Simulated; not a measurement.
The cell of AlAs is invented: 4-connected net, two elements alternating (Pbcn, No. 60). Its size is a rough estimate.

```
Al As
1.0
     7.17888    0.00000    0.00000
     0.00000    7.76521    0.00000
     0.00000    0.00000    6.74212
Al As
8 8
Direct
  0.83543 0.13450 0.42509
  0.83543 0.86550 0.92509
  0.16457 0.86550 0.57491
  0.16457 0.13450 0.07491
  0.66457 0.36550 0.92509
  0.33543 0.63450 0.07491
  0.66457 0.63450 0.42509
  0.33543 0.36550 0.57491
  0.16457 0.86550 0.92509
  0.83543 0.13450 0.07491
  0.16457 0.13450 0.42509
  0.83543 0.86550 0.57491
  0.33543 0.63450 0.42509
  0.33543 0.36550 0.92509
  0.66457 0.36550 0.57491
  0.66457 0.63450 0.07491
```

The calculation used DFT PBE, scalar-relativistic, plane waves, PAW. Cutoff 420 eV, Gaussian smearing, Γ-centred meshes. Cell and atoms relax first on a coarse mesh and then on a converged one. In between, the cell is made exact in the group found at 0.06 Å. The steps can't lower the symmetry of their start. No spin polarisation.

A guess keeps its type if space group and coordination stay and the shape of the cell changes little (axis ratios within about 15 %, angles within 6°); the volume may change.

Task: Does it keep its structure type, or change into something else?

Result: It keeps its type. The symmetry stays Pbcn (No. 60). The volume per atom grows by 13.3 %, from 23.5 to 26.6 Å³. The shortest distance goes from 2.32 Å (Al–As) to 2.45 Å (Al–As). Counting neighbours within 15 % of an atom's shortest distance, the start has Al 4, As 4 and the end Al 4, As 4.

The last run used a 4×4×4 mesh for its 16-atom cell and Gaussian smearing of 0.02 eV. A structure relaxed within its symmetry needn't be a true minimum.

Wall-clock times with 16 atoms in the input, where recorded: PBE single point, 41 s; PBE cell relaxation (2 runs), 5 to 10 min each. They ran on one thread of Arm Neoverse V1. Launch command: `dft run input.yaml --threads 1 --pin off --max-ram 2560MiB --backend cpu --events-out ev --progress --plain --runs-dir out`. This isn't a like-for-like benchmark. The hosts were shared with other jobs. The program was a development build.
